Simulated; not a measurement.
# Zone-centre phonons of AlInB: input and output

Method: DFT PBE, scalar-relativistic, plane waves, PAW.

It can be run as:
```bash
dft run input.yaml --threads 1 --pin off --backend cpu --events-out ev --progress --plain --runs-dir out  # memory cap (--max-ram) not shown
```

Input (bare energies are in eV):
```yaml
crystal:
  lattice:
    - [3.9777392719, 0.0, 0.0]
    - [-1.9888696359, 3.4448232591, 0.0]
    - [0.0, 0.0, 3.9256915073]
  atoms:
    - { symbol: Al, position: [0.0, 0.0, 0.0] }
    - { symbol: In, position: [0.6666666667, 0.3333333333, 0.5] }
    - { symbol: B, position: [0.3333333333, 0.6666666667, 0.5] }
basis:
  ecutwfc: 420
kpoints:
  mp_grid: { grid: [12, 12, 12] }
hamiltonian:
  xc: pbe
scf:
  occupations: { method: fermi_dirac, width: 0.15 }
output:
  eigenvalues: true
phonons:
  method: dfpt
  eigenvectors: true
```

Results section of the output:
```
--- Phonons (Γ-DFPT): 6 representative perturbations + reference, on 301 of 1728 k-points (Σ response iterations 18) ---
  k mesh reduced under 4 symmetry operations, with k and −k counted as one. Each operation leaves every solved displacement unchanged or reverses it
  ASR residual: 7.258e-5 → 0.000e0 eV/Å²; symmetrization residual: 1.493e-6 eV/Å²
  ASR residual per site (eV/Å²): 3.69e-5 3.43e-5 7.26e-5
  Γ frequencies (cm⁻¹): -234.57 0.00 0.00 0.00 61.05 61.05 174.37 434.84 434.84
  non-analytic LO–TO correction: not included (Born effective charges unavailable; polar crystals: no LO–TO splitting at Γ)
```

Its imaginary modes show that this cell, built by swapping an element in a database structure, isn't a minimum of the energy. In a metal, frequencies and elastic constants depend on the k mesh and the smearing, soft modes and shear constants most.

Negative frequencies stand for imaginary ones: the cell is unstable against these modes.

The PBE phonon run behind this needed 90 s on one thread (processor not recorded). The program was a development build.
